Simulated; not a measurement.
## CaHBr, a known structure type with other elements, at an estimated volume

```xyz
6
Lattice="3.8320 0.0000 0.0000 0.0000 3.8320 0.0000 0.0000 0.0000 8.4160" Properties=species:S:1:pos:R:3 pbc="T T T"
Ca    0.0000    1.9160    1.3466
Ca    1.9160    0.0000    7.0695
H     0.0000    0.0000    0.0000
H     1.9160    1.9160    0.0000
Br    0.0000    1.9160    5.6808
Br    1.9160    0.0000    2.7352
```

Level: PBE, no spin polarisation; 420 eV; 7×7×3 Γ-centred mesh; cold occupations (width 0.0187 eV); the program, fixed geometry.

Q: Metal or insulator? Give the gap.

A: The gap is 3.95 eV, direct at the points sampled.

Q: Describe some of the short contacts.

A: Ca–H at 2.34 Å: least valence density 0.16 e/Å³ and ELF 0.11 there, a closed-shell (ionic or weak) contact. H–H at 2.71 Å: least valence density 0.08 e/Å³ and ELF 0.13 there, a closed-shell (ionic or weak) contact. Br–Ca at 3.04 Å: least valence density 0.12 e/Å³ and ELF 0.08 there, a closed-shell (ionic or weak) contact. Both are smooth PAW fields, read partly inside the augmentation spheres.

Q: Which atom feels the largest force, and which way?

A: The largest is on Br5 (and as large on other atoms): 0.17 eV/Å, components (0.00, 0.00, 0.17). It makes 63° with the line to a nearest neighbour, Ca2 at 3.04 Å.

Q: What does the stress say?

A: The pressure is -0.3 GPa (compression positive), so with the atoms held at these fractions the cell is close to zero pressure.

Origin: a known structure type with other elements, at an estimated volume, so it need not be a known compound.

Time and hardware: the run behind this (6 atoms in its input) took 28 s of wall time on one thread (processor not recorded). The program was a development build.
